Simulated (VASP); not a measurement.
# KI (Fm-3m) in VASP: settings compared

Aim: see how the results for KI move with the level of theory and the settings. Levels: PBE, LDA, r2SCAN. Tasks: electric field gradients.

Everything below comes from runs of VASP 6.6.1. Logs are shortened: lines on timing, memory, paths and dates and some standing lists are left out, and cuts for length are marked.

**The experiment to reproduce.**

A printed reference work, monograph reports, for a bulk crystal of KI: band gap 6.32 eV.

The runs below are set against these values where they give the same quantity.

### Step 1. The cell of the first run

The structure is cubic, space group Fm-3m (No. 225). The conventional cell has a = 7.049 Å, b = 7.049 Å, c = 7.049 Å, α = 90.00°, β = 90.00°, γ = 90.00°. Within 4.6 Å of K (site symmetry m-3m) lie 6 I at 3.52 Å. I (site symmetry m-3m) has 6 K at 3.52 Å within 4.6 Å.

### Step 2. Electric field gradients, PBE, non-collinear spin, zero start, spin-orbit coupling

INCAR reads:

```
ALGO     = Normal         # electronic algorithm
EDIFF    = 1E-8           # SCF threshold, eV
ENCUT    = 520            # plane-wave cutoff, eV
GGA      = PE             # functional
GGA_COMPAT= F            
ISIF     = 2              # what is computed and relaxed
ISMEAR   = -1             # smearing method
LASPH    = T              # aspherical terms in the spheres
LCHARG   = F              # write CHGCAR
LEFG     = T            
LORBIT   = 11             # projections on sites
LORBMOM  = T            
LREAL    = F              # projectors in reciprocal space
LSORBIT  = T              # spin-orbit coupling
LWAVE    = F              # write WAVECAR
MAGMOM   = 0 0 0 0 0 0    # initial moments
NBANDS   = 28             # bands
NELM     = 150            # most SCF steps
PREC     = Accurate       # precision mode
SIGMA    = 0.01           # smearing width, eV
```

KPOINTS reads:

```
k-points
0
Gamma
  8 8 8
```

POSCAR reads:

```
KI
1.0
    0.0000000000      3.5245500000      3.5245500000
    3.5245500000      0.0000000000      3.5245500000
    3.5245500000      3.5245500000      0.0000000000
K I
1 1
Direct
    0.0000000000      0.0000000000      0.0000000000
    0.5000000000      0.5000000000      0.5000000000
```

Potentials or basis: VASP PAW PBE potentials, release 64 (K_sv, I).

The run is started by

```bash
$ cat potpaw_PBE.64/K_sv/POTCAR potpaw_PBE.64/I/POTCAR > POTCAR
$ mpirun -np 1 vasp_ncl > vasp.out
```

OUTCAR:

```text
EDIFF = 1E-8
   ENCUT = 520
   GGA = PE
   ISIF = 2
   ISMEAR = -1
   LASPH = T
   LORBIT = 11
   LREAL = F
   LSORBIT = T
   NELM = 150
   PREC = Accurate

 ion  position               nearest neighbor table
   1  0.000  0.000  0.000-   2 3.52   2 3.52   2 3.52   2 3.52   2 3.52   2 3.52
   2  0.500  0.500  0.500-   1 3.52   1 3.52   1 3.52   1 3.52   1 3.52   1 3.52

  LATTYP: Found a face centered cubic cell.
 ALAT       =     7.0491000000

  Lattice vectors:

 A1 = (   0.0000000000,   3.5245500000,   3.5245500000)
 A2 = (   3.5245500000,   0.0000000000,   3.5245500000)
 A3 = (   3.5245500000,   3.5245500000,   0.0000000000)

Analysis of symmetry for initial positions (statically):
=====================================================================
 Subroutine PRICEL returns:
 Original cell was already a primitive cell.

 Routine SETGRP: Setting up the symmetry group for a
 face centered cubic supercell.

 Subroutine GETGRP returns: Found 48 space group operations
 (whereof 48 operations were pure point group operations)
 out of a pool of 48 trial point group operations.

The static configuration has the point symmetry O_h .

Analysis of symmetry for dynamics (positions and initial velocities):
=====================================================================
 Subroutine PRICEL returns:
 Original cell was already a primitive cell.

 Routine SETGRP: Setting up the symmetry group for a
 face centered cubic supercell.

 Subroutine GETGRP returns: Found 48 space group operations
 (whereof 48 operations were pure point group operations)
 out of a pool of 48 trial point group operations.

The dynamic configuration has the point symmetry O_h .

Analysis of structural, dynamic, and magnetic symmetry:
=====================================================================
 Subroutine PRICEL returns:
 Original cell was already a primitive cell.

 Routine SETGRP: Setting up the symmetry group for a
 face centered cubic supercell.

 Subroutine GETGRP returns: Found 48 space group operations
 (whereof 48 operations were pure point group operations)
 out of a pool of 48 trial point group operations.

The overall configuration has the point symmetry O_h .

 Subroutine INISYM returns: Found 48 space group operations
 (whereof 48 operations are pure point group operations),
 and found     1 'primitive' translations

----------------------------------------------------------------------------------------

                                     Primitive cell

  volume of cell :      87.5671

  direct lattice vectors                    reciprocal lattice vectors
     0.000000000  3.524550000  3.524550000    -0.141862082  0.141862082  0.141862082
     3.524550000  0.000000000  3.524550000     0.141862082 -0.141862082  0.141862082
     3.524550000  3.524550000  0.000000000     0.141862082  0.141862082 -0.141862082

  length of vectors
     4.984466411  4.984466411  4.984466411     0.245712333  0.245712333  0.245712333

  position of ions in fractional coordinates (direct lattice)
     0.000000000  0.000000000  0.000000000
     0.500000000  0.500000000  0.500000000

  ion indices of the primitive-cell ions
   primitive index   ion index
                 1           1
                 2           2

----------------------------------------------------------------------------------------

 KPOINTS: k-points

Automatic generation of k-mesh.
 Grid dimensions read from file:
 generate k-points for:    8    8    8

 Generating k-lattice:

  Cartesian coordinates                     Fractional coordinates (reciprocal lattice)
    -0.017732760  0.017732760  0.017732760     0.125000000  0.000000000  0.000000000
     0.017732760 -0.017732760  0.017732760     0.000000000  0.125000000  0.000000000
[... 872 lines left out ...]
  external PRESSURE =       7.2446867 kB  Pullay stress =       0.0000000 kB

 VOLUME and BASIS-vectors are now :
 -----------------------------------------------------------------------------
  energy-cutoff  :      520.00
  volume of cell :       87.57
      direct lattice vectors                 reciprocal lattice vectors
     0.000000000  3.524550000  3.524550000    -0.141862082  0.141862082  0.141862082
     3.524550000  0.000000000  3.524550000     0.141862082 -0.141862082  0.141862082
     3.524550000  3.524550000  0.000000000     0.141862082  0.141862082 -0.141862082

 POSITION                                       TOTAL-FORCE (eV/Angst)
 -----------------------------------------------------------------------------------
      0.00000      0.00000      0.00000        -0.000000     -0.000000     -0.000000
      3.52455      3.52455      3.52455         0.000000      0.000000      0.000000
 -----------------------------------------------------------------------------------
    total drift:                                0.000000     -0.000000     -0.000000

  FREE ENERGIE OF THE ION-ELECTRON SYSTEM (eV)
  ---------------------------------------------------
  free  energy   TOTEN  =        -5.6799423276 eV

  energy  without entropy=       -5.6799423276  energy(sigma->0) =       -5.67994233

 Electric field gradients (V/A^2)
---------------------------------------------------------------------
 ion       V_xx      V_yy      V_zz      V_xy      V_xz      V_yz
---------------------------------------------------------------------
   1       0.000    -0.000    -0.000    -0.000    -0.000    -0.000
   2      -0.000     0.000    -0.000    -0.000    -0.000    -0.000
---------------------------------------------------------------------

 Electric field gradients after diagonalization (V/A^2)
 (convention: |V_zz| > |V_xx| > |V_yy|)
----------------------------------------------------------------------
 ion       V_xx      V_yy      V_zz     asymmetry (V_yy - V_xx)/ V_zz
----------------------------------------------------------------------
   1       0.000     0.000    -0.001       0.000
   2       0.000     0.000    -0.000       0.000
----------------------------------------------------------------------

           NMR quadrupolar parameters

 Cq : quadrupolar parameter    Cq=e*Q*V_zz/h
 eta: asymmetry parameters     (V_yy - V_xx)/ V_zz
 Q  : nuclear electric quadrupole moment in mb (millibarn)
----------------------------------------------------------------------
 ion       Cq(MHz)       eta       Q (mb)
----------------------------------------------------------------------
   1      -0.000       0.000       1.000
   2      -0.000       0.000       1.000
----------------------------------------------------------------------

 orbital moment (x)

 # of ion     p       d       tot
 ----------------------------------------
  1         0.000  -0.000  -0.000
  2         0.000   0.000   0.000
 ----------------------------------------
            0.000   0.000   0.000

 orbital moment (y)

 # of ion     p       d       tot
 ----------------------------------------
  1         0.000   0.000   0.000
  2         0.000  -0.000  -0.000
 ----------------------------------------
            0.000  -0.000  -0.000

 orbital moment (z)

 # of ion     p       d       tot
 ----------------------------------------
  1         0.000   0.000   0.000
  2         0.000  -0.000  -0.000
 ----------------------------------------
            0.000  -0.000  -0.000

 Spin-Orbit-Coupling matrix elements

 Ion:    1  E_soc:     -0.0082324
 l=   1
     0.0000000    -0.0013699    -0.0013699
    -0.0013699     0.0000000    -0.0013699
    -0.0013699    -0.0013699     0.0000000
 l=   2
     0.0000000     0.0000002     0.0000000     0.0000002    -0.0000024
     0.0000002     0.0000000    -0.0000018     0.0000002    -0.0000006
     0.0000000    -0.0000018     0.0000000    -0.0000018     0.0000000
     0.0000002     0.0000002    -0.0000018     0.0000000    -0.0000006
    -0.0000024    -0.0000006     0.0000000    -0.0000006     0.0000000
 l=   3
     0.0000000     0.0000000     0.0000000     0.0000000     0.0000000     0.0000000     0.0000000
     0.0000000     0.0000000     0.0000000     0.0000000     0.0000000     0.0000000     0.0000000
     0.0000000     0.0000000     0.0000000     0.0000000     0.0000000     0.0000000     0.0000000
     0.0000000     0.0000000     0.0000000     0.0000000     0.0000000     0.0000000     0.0000000
     0.0000000     0.0000000     0.0000000     0.0000000     0.0000000     0.0000000     0.0000000
     0.0000000     0.0000000     0.0000000     0.0000000     0.0000000     0.0000000     0.0000000
     0.0000000     0.0000000     0.0000000     0.0000000     0.0000000     0.0000000     0.0000000

 Ion:    2  E_soc:     -0.2464834
 l=   1
     0.0000000    -0.0410772    -0.0410772
    -0.0410772     0.0000000    -0.0410772
    -0.0410772    -0.0410772     0.0000000
 l=   2
     0.0000000    -0.0000010     0.0000000    -0.0000010    -0.0000024
    -0.0000010     0.0000000    -0.0000018    -0.0000010    -0.0000006
     0.0000000    -0.0000018     0.0000000    -0.0000018     0.0000000
    -0.0000010    -0.0000010    -0.0000018     0.0000000    -0.0000006
    -0.0000024    -0.0000006     0.0000000    -0.0000006     0.0000000
 l=   3
     0.0000000     0.0000000     0.0000000     0.0000000     0.0000000     0.0000000     0.0000000
     0.0000000     0.0000000     0.0000000     0.0000000     0.0000000     0.0000000     0.0000000
     0.0000000     0.0000000     0.0000000     0.0000000     0.0000000     0.0000000     0.0000000
     0.0000000     0.0000000     0.0000000     0.0000000     0.0000000     0.0000000     0.0000000
     0.0000000     0.0000000     0.0000000     0.0000000     0.0000000     0.0000000     0.0000000
     0.0000000     0.0000000     0.0000000     0.0000000     0.0000000     0.0000000     0.0000000
     0.0000000     0.0000000     0.0000000     0.0000000     0.0000000     0.0000000     0.0000000

 total charge

# of ion       s       p       d       tot
------------------------------------------
    1        1.958   5.578   0.024   7.560
    2        1.492   2.857   0.001   4.350
--------------------------------------------------
tot          3.450   8.435   0.025  11.910

 magnetization (x)

# of ion       s       p       d       tot
------------------------------------------
    1        0.000   0.000  -0.000   0.000
    2        0.000  -0.000  -0.000  -0.000
--------------------------------------------------
tot          0.000  -0.000  -0.000   0.000

 magnetization (y)

# of ion       s       p       d       tot
------------------------------------------
    1        0.000  -0.000   0.000  -0.000
    2        0.000  -0.000   0.000  -0.000
--------------------------------------------------
tot          0.000  -0.000   0.000  -0.000

 magnetization (z)

# of ion       s       p       d       tot
------------------------------------------
    1       -0.000   0.000  -0.000  -0.000
    2        0.000  -0.000  -0.000   0.000
--------------------------------------------------
tot         -0.000  -0.000  -0.000  -0.000
```

Run time: 3.2 min. Hardware: 1 thread of Intel Xeon Platinum 8488C (Sapphire Rapids), shared host; peak memory 0.53 GiB.

What came out:

```yaml
Free_energy: -5.6799 eV
Pressure: 0.7 GPa
Net_moment: 0.00 μB per cell
Largest_electric_field_gradient_by_atom: under 0.05 V/Å² on every atom
Valence_electrons_inside_the_program's_atomic_spheres: K 7.56; I 4.35
```

Moments on the atoms (μB; x, y, z):
```
K   0.00 0.00 0.00
I   0.00 0.00 0.00
```

### Step 3. Electric field gradients, LDA

INCAR reads:

```
SYSTEM = KI
  ALGO = Normal
  EDIFF = 1E-8
  ENCUT = 520
  GGA = CA
  ISIF = 2
  ISMEAR = -1
  LASPH = .TRUE.
  LCHARG = .FALSE.
  LEFG = .TRUE.
  LREAL = .FALSE.
  LWAVE = .FALSE.
  NBANDS = 15
  NELM = 60
  PREC = Accurate
  SIGMA = 0.01
```

KPOINTS reads:

```
k-points
0
G
  8 8 8
  0 0 0
```

POSCAR is that of step 2.

Potentials or basis: VASP PAW LDA potentials, release 64 (K_sv, I).

The run is started by

```bash
$ cat potpaw_LDA.64/K_sv/POTCAR potpaw_LDA.64/I/POTCAR > POTCAR
$ mpirun -np 1 vasp_std > vasp.out
```

OUTCAR:

```text
SYSTEM = KI
   EDIFF = 1E-8
   ENCUT = 520
   GGA = CA
   ISIF = 2
   ISMEAR = -1
   LASPH = .TRUE.
   LREAL = .FALSE.
   NELM = 60
   PREC = Accurate

 ion  position               nearest neighbor table
   1  0.000  0.000  0.000-   2 3.52   2 3.52   2 3.52   2 3.52   2 3.52   2 3.52
   2  0.500  0.500  0.500-   1 3.52   1 3.52   1 3.52   1 3.52   1 3.52   1 3.52

  LATTYP: Found a face centered cubic cell.
 ALAT       =     7.0491000000

  Lattice vectors:

 A1 = (   0.0000000000,   3.5245500000,   3.5245500000)
 A2 = (   3.5245500000,   0.0000000000,   3.5245500000)
 A3 = (   3.5245500000,   3.5245500000,   0.0000000000)

Analysis of symmetry for initial positions (statically):
=====================================================================
 Subroutine PRICEL returns:
 Original cell was already a primitive cell.

 Routine SETGRP: Setting up the symmetry group for a
 face centered cubic supercell.

[... 621 lines left out ...]
      direct lattice vectors                 reciprocal lattice vectors
     0.000000000  3.524550000  3.524550000    -0.141862082  0.141862082  0.141862082
     3.524550000  0.000000000  3.524550000     0.141862082 -0.141862082  0.141862082
     3.524550000  3.524550000  0.000000000     0.141862082  0.141862082 -0.141862082

 POSITION                                       TOTAL-FORCE (eV/Angst)
 -----------------------------------------------------------------------------------
      0.00000      0.00000      0.00000         0.000000      0.000000      0.000000
      3.52455      3.52455      3.52455         0.000000      0.000000      0.000000
 -----------------------------------------------------------------------------------
    total drift:                                0.000000     -0.000000     -0.000000

  FREE ENERGIE OF THE ION-ELECTRON SYSTEM (eV)
  ---------------------------------------------------
  free  energy   TOTEN  =        -6.1333627439 eV

  energy  without entropy=       -6.1333627439  energy(sigma->0) =       -6.13336274

 Electric field gradients (V/A^2)
---------------------------------------------------------------------
 ion       V_xx      V_yy      V_zz      V_xy      V_xz      V_yz
---------------------------------------------------------------------
   1       0.000     0.000     0.000    -0.000    -0.000    -0.000
   2      -0.000     0.000    -0.000    -0.000    -0.000    -0.000
---------------------------------------------------------------------

 Electric field gradients after diagonalization (V/A^2)
 (convention: |V_zz| > |V_xx| > |V_yy|)
----------------------------------------------------------------------
 ion       V_xx      V_yy      V_zz     asymmetry (V_yy - V_xx)/ V_zz
----------------------------------------------------------------------
   1       0.000     0.000    -0.001       0.000
   2       0.000     0.000    -0.000       0.000
----------------------------------------------------------------------

           NMR quadrupolar parameters

 Cq : quadrupolar parameter    Cq=e*Q*V_zz/h
 eta: asymmetry parameters     (V_yy - V_xx)/ V_zz
 Q  : nuclear electric quadrupole moment in mb (millibarn)
----------------------------------------------------------------------
 ion       Cq(MHz)       eta       Q (mb)
----------------------------------------------------------------------
   1      -0.000       0.000       1.000
   2      -0.000       0.000       1.000
----------------------------------------------------------------------
```

OSZICAR:

```text
N       E                     dE             d eps       ncg     rms          rms(c)
DAV:   1     0.892772417894E+02    0.89277E+02   -0.63581E+03   870   0.906E+02
DAV:   2    -0.556448853705E+00   -0.89834E+02   -0.83684E+02  1129   0.225E+02
DAV:   3    -0.597423077777E+01   -0.54178E+01   -0.53963E+01  1217   0.452E+01
DAV:   4    -0.623194912264E+01   -0.25772E+00   -0.25762E+00  1410   0.929E+00
DAV:   5    -0.623405602617E+01   -0.21069E-02   -0.21068E-02  1238   0.877E-01    0.327E+00
DAV:   6    -0.614863077005E+01    0.85425E-01   -0.79974E-02  1094   0.183E+00    0.229E+00
DAV:   7    -0.613299364952E+01    0.15637E-01   -0.79910E-02  1129   0.154E+00    0.835E-01
DAV:   8    -0.613346524946E+01   -0.47160E-03   -0.11959E-02  1052   0.798E-01    0.258E-01
DAV:   9    -0.613336580011E+01    0.99449E-04   -0.33298E-04  1244   0.113E-01    0.163E-01
DAV:  10    -0.613338532994E+01   -0.19530E-04   -0.45147E-04  1101   0.985E-02    0.116E-01
DAV:  11    -0.613336256264E+01    0.22767E-04   -0.10679E-04  1031   0.596E-02    0.288E-02
DAV:  12    -0.613336277573E+01   -0.21310E-06   -0.44619E-06  1242   0.124E-02    0.101E-02
DAV:  13    -0.613336282769E+01   -0.51953E-07   -0.22800E-07  1323   0.316E-03    0.831E-03
DAV:  14    -0.613336274251E+01    0.85173E-07   -0.23230E-07  1136   0.217E-03    0.727E-04
DAV:  15    -0.613336274391E+01   -0.13915E-08   -0.21147E-08  1129   0.781E-04
   1 F= -.61333627E+01 E0= -.61333627E+01  d E =-.367571E-12
```

It took 48 s on 1 thread of Intel Xeon Platinum 8488C (Sapphire Rapids), shared host; peak memory 0.2 GiB.

What came out:

```
Free energy                             : -6.1334 eV
Pressure                                : -1.2 GPa
Band gap on the k mesh                  : 3.63 eV
Largest electric field gradient by atom : under 0.05 V/Å² on every atom
```

Caveat: spin-orbit coupling is left out, which moves the levels of the heavy elements. A k mesh can miss the band edges.

[end of part 1 of 2]
